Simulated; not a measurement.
The calculation used DFT PBE, scalar-relativistic, plane waves, PAW, and for the lanthanide a 4f-in-core norm-conserving potential. All cells share a 690 eV cutoff and Γ-centred k meshes spaced at most about 0.3 Å⁻¹ (about 0.25 or finer for metals, 2π included). No spin polarisation.

Each guess is relaxed in cell and atoms at zero pressure, on a coarse mesh first where it starts far from rest and then on a converged one. The steps can't lower the symmetry of the start, but it can rise. Energies are static (0 K, no zero-point motion).

Two unrelaxed guesses for Tb3CdP:

A.

```xyz
5
Lattice="4.9415 0.0000 0.0000 0.0000 4.9415 0.0000 0.0000 0.0000 4.9415" Properties=species:S:1:pos:R:3 pbc="T T T"
Tb    2.4708    0.0000    0.0000
Tb    0.0000    2.4708    0.0000
Tb    0.0000    0.0000    2.4708
Cd    2.4708    2.4708    2.4708
P     0.0000    0.0000    0.0000
```

B.

```xyz
5
Lattice="4.7315 0.0000 0.0000 0.0000 4.7315 0.0000 0.0000 0.0000 4.7315" Properties=species:S:1:pos:R:3 pbc="T T T"
Tb    2.3657    0.0000    0.0000
Tb    0.0000    2.3657    0.0000
Tb    0.0000    0.0000    2.3657
Cd    0.0000    0.0000    0.0000
P     2.3657    2.3657    2.3657
```

Question: Do they relax into the same structure? If not, which is lower?

Answer: No. A ends lower, by 0.98 eV/atom. A: Pm-3m at 24.1 Å³/atom → Pm-3m (antiperovskite type) at 29.7 Å³/atom; B: Pm-3m at 21.2 Å³/atom → Pm-3m (antiperovskite type) at 33.9 Å³/atom. Counting Cd or Tb atoms around P (for each partner element, those within 1.25 times its shortest distance or 1.15 times the sum of covalent radii, where it is the nearest in units of that sum or under 1.3; the shortest distance is added where it exceeds 1.18 times the sum of covalent radii), the end of A has P 6 and the end of B has P 12 from 3.9 Å. End of A. Conventional cell: a = 5.293 Å. Around Tb lie 2 P at 2.65 Å, 4 Cd at 3.74 Å and 8 Tb at 3.74 Å; Cd has 12 Tb at 3.74 Å; P has 6 Tb at 2.65 Å. End of B. Conventional cell: a = 5.534 Å. Around Tb lie 2 Cd at 2.77 Å, 4 P at 3.91 Å and 8 Tb at 3.91 Å; Cd has 6 Tb at 2.77 Å; around P lie 12 Tb at 3.91 Å.

Ends held by symmetry can be saddle points.

The lanthanide is trivalent by construction, without f bands, f moments or other valences.
